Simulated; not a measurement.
## LaTe2 (UAs2-type structure)

The computed numbers are results of PBE with spin–orbit coupling (two-component spinors) in a plane-wave PAW code at 420 eV, 6×6×4 k-mesh, Gaussian smearing of 0.05 eV; PAW files: the program's generated set soft_2.

```
La Te
1.0
     4.58062    0.00000    0.00000
     0.00000    4.58062    0.00000
     0.00000    0.00000    9.24722
La Te
2 4
Direct
  0.50000 0.00000 0.27299
  0.00000 0.50000 0.72701
  0.50000 0.00000 0.63424
  0.00000 0.50000 0.36576
  0.00000 0.00000 0.00000
  0.50000 0.50000 0.00000
```

The start was a prototype's sites filled with these elements; the Crystallography Open Database holds the compound in this structure.

Problem. Which orbitals carry the states at the Fermi level, and how many states are there?

Solution. Within 0.1 eV of it: Te 5p 65 %, La 5d 20 %, La 4f 12 % (shares among the projected shells). The density of states at the Fermi level is about 1.3 states/eV per cell, averaged over 0.3 eV.

Density of states (tetrahedra, averaged over 0.5 eV; states/eV per cell of 6 atoms; energy in eV from the Fermi level; projections on Löwdin-orthogonalised atomic orbitals, summed over sites):

| E | total | Te 5p | La 4f j=7/2 | La 5d | La 4f j=5/2 | Te 5s |
| --- | --- | --- | --- | --- | --- | --- |
| -5.60 | 0.7 | 0.6 | 0.0 | 0.0 | 0.0 | 0.0 |
| -5.10 | 1.4 | 1.2 | 0.0 | 0.1 | 0.0 | 0.0 |
| -4.60 | 3.0 | 2.4 | 0.0 | 0.3 | 0.0 | 0.1 |
| -4.10 | 3.4 | 2.6 | 0.0 | 0.3 | 0.0 | 0.1 |
| -3.60 | 5.1 | 3.9 | 0.0 | 0.7 | 0.0 | 0.1 |
| -3.10 | 6.0 | 4.6 | 0.0 | 1.1 | 0.0 | 0.1 |
| -2.60 | 6.7 | 4.9 | 0.1 | 1.4 | 0.0 | 0.1 |
| -2.10 | 6.7 | 4.9 | 0.1 | 1.4 | 0.1 | 0.1 |
| -1.60 | 6.1 | 4.6 | 0.1 | 1.0 | 0.1 | 0.1 |
| -1.10 | 2.7 | 2.1 | 0.1 | 0.3 | 0.1 | 0.1 |
| -0.60 | 1.6 | 1.2 | 0.0 | 0.1 | 0.1 | 0.0 |
| -0.10 | 1.3 | 0.8 | 0.1 | 0.2 | 0.1 | 0.0 |
| 0.40 | 1.6 | 0.8 | 0.1 | 0.4 | 0.2 | 0.0 |
| 0.90 | 4.2 | 0.9 | 0.6 | 1.1 | 1.4 | 0.0 |
| 1.40 | 37.8 | 0.7 | 13.6 | 3.3 | 19.3 | 0.1 |
| 1.90 | 21.6 | 1.2 | 14.8 | 3.3 | 1.6 | 0.2 |
| 2.40 | 10.0 | 1.1 | 1.5 | 5.9 | 0.5 | 0.4 |
| 2.90 | 7.0 | 1.1 | 0.3 | 4.5 | 0.2 | 0.2 |
| 3.40 | 6.5 | 1.4 | 0.2 | 4.0 | 0.1 | 0.1 |

The run behind this (6 atoms in its input, 3 SCF iterations) took 7.6 min of wall time on 4 threads of Arm Neoverse V2, with a peak memory of 3.5 GiB. Launch command: `dft run input.yaml --threads 4 --pin off --max-ram 8192MiB --backend cpu --events-out ev --progress --plain --runs-dir out`. The host was shared, so the time is rough. The program was a development build.
